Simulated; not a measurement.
A free-standing honeycomb monolayer of CaO at its r2SCAN geometry, run at 4 levels of theory. The calculation is spin-unpolarised, and the structure need not be a phase that has been made.

The LDA input:
```yaml
crystal:
  lattice:
    - [3.7603991159, 0.0, 0.0]
    - [-1.880199558, 3.2566011628, 0.0]
    - [0.0, 0.0, 24.6]
  atoms:
    - { symbol: Ca, position: [0.3333333333, 0.6666666667, 0.3333333333] }
    - { symbol: O, position: [0.6666666667, 0.3333333333, 0.3333333333] }
  periodic: [true, true, false]
kpoints:
  mp_grid: { grid: [12, 12, 1] }
  band_path:
    path:
      - [0.0, 0.0, 0.0]
      - [0.5, 0.0, 0.0]
      - [0.3333333333, 0.3333333333, 0.0]
      - [0.0, 0.5, 0.0]
    npoints: 1
hamiltonian:
  xc: lda
scf:
  occupations: { method: fixed }
  n_extra_bands: 4
output:
  forces: true
  stress: true
  eigenvalues: true
```

Main results, then, where recorded, the levels near the gap in eV from the Fermi energy (columns number the bands from 0), one row a point of the path (Γ, M, K, M):
```
Crystal: 2 atoms, lattice volume = 301.255 Å³
Symmetry: 12 space group operations
Space group: P-6m2 (ITA 187)
```
```
Basis set: ecut = 420 eV, 5903 PW (Γ)
k-points: 19 of 144 (time reversal used)
SCF 1 converged in 7 iterations: F = -2330.141244 eV  dr2 = 4.29e-9
Free energy (F): -2330.141244 eV
Fermi energy:    -4.665312 eV
--- 2D stress c σ (N/m, compression-positive) ---
       -1.641908       0.000000       0.000000
        0.000000      -1.641908       0.000000
        0.000000       0.000000       0.000000
  P = ½ c Tr σ = -1.6419 N/m
```
```tsv
band_4	band_5	band_6	band_7	band_8	band_9	band_10
-14.433	-0.878	-0.878	-0.424	2.663	4.108	4.908
-13.594	-1.004	-0.496	0.000	5.250	5.848	5.917
-13.481	-0.728	-0.478	-0.085	5.121	5.327	5.856
-13.594	-1.004	-0.496	0.000	5.250	5.848	5.917
```

With LDA the valence top lies at M and the conduction bottom at Γ, 2.66 eV higher; the smallest vertical gap, at Γ, is 3.09 eV.

Question: Another run on the same cell gave
```
Basis set: ecut = 500 eV, 7601 PW (Γ)
k-points: 19 of 144 (time reversal used)
SCF 1 converged in 7 iterations: F = -2392.725323 eV  dr2 = 2.82e-9
Free energy (F): -2392.725323 eV
Fermi energy:    -4.502584 eV
--- 2D stress c σ (N/m, compression-positive) ---
        0.002242       0.000000       0.000000
        0.000000       0.002242       0.000000
        0.000000       0.000000       0.000000
  P = ½ c Tr σ = 0.0022 N/m
```
```tsv
band_4	band_5	band_6	band_7	band_8	band_9	band_10
-15.736	-0.863	-0.863	-0.440	3.101	4.282	4.866
-14.819	-0.962	-0.504	0.000	5.862	6.405	6.533
-14.699	-0.698	-0.489	-0.081	5.812	5.972	6.536
-14.819	-0.962	-0.504	0.000	5.862	6.405	6.533
```
Which level of theory and mesh gave it?

Answer: It is r2SCAN, on 12×12×1; the blocks that differ from the first input, but for the band path:
```yaml
hamiltonian:
  xc: r2scan
```
r2SCAN gives an indirect gap of 3.10 eV, from M to Γ; the least direct gap is 3.54 eV at Γ. The mean stress is close to zero (0.00 N/m).

HSE06. Against the first input these blocks differ (the band path and keys that only write files left aside):
```yaml
kpoints:
  mp_grid: { grid: [6, 6, 1] }
hamiltonian:
  xc: hse06
```

```
Basis set: ecut = 420 eV, 5903 PW (Γ)
k-points: 7 of 36 (time reversal used)
SCF 1 stopped early in 3 iterations: F = -2386.638430 eV  dr2 = 4.80e-4
Exchange kernel: α = 0.2500, screened, ω = 0.2079 Å⁻¹, Wigner–Seitz truncation, v(0) = 1046.5351 eV·Å³, q-mesh 6×6×1
SCF 2 stopped early in 6 iterations: F = -2387.122768 eV  dr2 = 3.81e-6
hybrid outer 1: dexx = +9.202e-3 eV, tail = 2.12e-5 eV
SCF 3 converged in 4 iterations: F = -2387.122771 eV  dr2 = 3.07e-9
hybrid outer 2: dexx = +3.283e-7 eV, tail = 1.02e-8 eV, Δε = 4.30e-3 eV
Free energy (F): -2387.122771 eV
Fermi energy:    -5.243908 eV
--- 2D stress c σ (N/m, compression-positive) ---
       -0.150334       0.000000       0.000000
        0.000000      -0.150334       0.000000
        0.000000       0.000000       0.000000
  P = ½ c Tr σ = -0.1503 N/m
```
```tsv
band_4	band_5	band_6	band_7	band_8	band_9	band_10
-16.174	-0.886	-0.886	-0.328	3.829	4.890	5.556
-15.190	-1.026	-0.387	0.000	6.773	7.270	7.382
-15.062	-0.755	-0.374	-0.097	6.914	7.032	7.439
-15.190	-1.026	-0.387	0.000	6.773	7.270	7.382
```

With HSE06 the valence top lies at M and the conduction bottom at Γ, 3.83 eV higher; the smallest vertical gap, at Γ, is 4.16 eV. The mean stress, -0.2 N/m, is small, and the program warns that its thresholds are loose for a hybrid's stress.

Question: Another run on the same cell gave
```
Basis set: ecut = 500 eV, 7601 PW (Γ)
k-points: 7 of 36 (time reversal used)
SCF 1 stopped early in 4 iterations: F = -2392.726103 eV  dr2 = 4.58e-5
SCF 2 stopped early in 6 iterations: F = -2392.061257 eV  dr2 = 6.45e-7
hybrid outer 1: dexx = +7.223e-3 eV, tail = 1.35e-5 eV
SCF 3 converged in 4 iterations: F = -2392.061340 eV  dr2 = 1.78e-9
hybrid outer 2: dexx = +6.063e-7 eV, tail = 9.94e-9 eV, Δε = 1.80e-3 eV
Free energy (F): -2392.061340 eV
Fermi energy:    -5.834002 eV
--- 2D stress c σ (N/m, compression-positive) ---
       -0.274525       0.000000       0.000000
        0.000000      -0.274525       0.000000
        0.000000       0.000000       0.000000
  P = ½ c Tr σ = -0.2745 N/m
```
```tsv
band_4	band_5	band_6	band_7	band_8	band_9	band_10
-16.810	-0.892	-0.892	-0.341	4.896	5.824	6.265
-15.751	-1.033	-0.400	0.000	7.938	8.366	8.501
-15.615	-0.751	-0.387	-0.107	8.023	8.164	8.686
-15.751	-1.033	-0.400	0.000	7.938	8.366	8.501
```
Which level of theory and mesh gave it?

Answer: It is r2SCAN0, judged by the exchange loop and the size of the gap (a near hybrid could fit too), on 6×6×1; the blocks that differ from the first input, but for the band path:
```yaml
kpoints:
  mp_grid: { grid: [6, 6, 1] }
hamiltonian:
  xc: r2scan0
```
r2SCAN0 gives an indirect gap of 4.90 eV, from M to Γ; the least direct gap is 5.24 eV at Γ. The mean stress, -0.3 N/m, is small, and the program warns that its thresholds are loose for a hybrid's stress.

Small level splittings and stresses of the hybrids carry the error of their coarser meshes.

Totals of different functionals can't be compared.

The meshes of the hybrids are coarse, so their gaps aren't converged to the digits shown.

Cost: 7 timed runs behind this (inputs of 2 atoms) took 3.5 to 22 s of wall time each (median 6.3 s), on 2 threads of AMD EPYC 7R13 (Zen 3), plus one NVIDIA H100 GPU for 4 of the runs. Of these: LDA single point, 3.5 s on 2 threads; r2SCAN relaxation, 5.6 s on one NVIDIA H100 GPU, with 2 threads; r2SCAN single point, 8.7 s on 2 threads; HSE06 single point, 17 s on one NVIDIA H100 GPU, with 2 threads; r2SCAN0 single point, 22 s on one NVIDIA H100 GPU, with 2 threads. The times give a sense of scale, and aren't a controlled comparison. The hosts were shared, and the program was a development build.
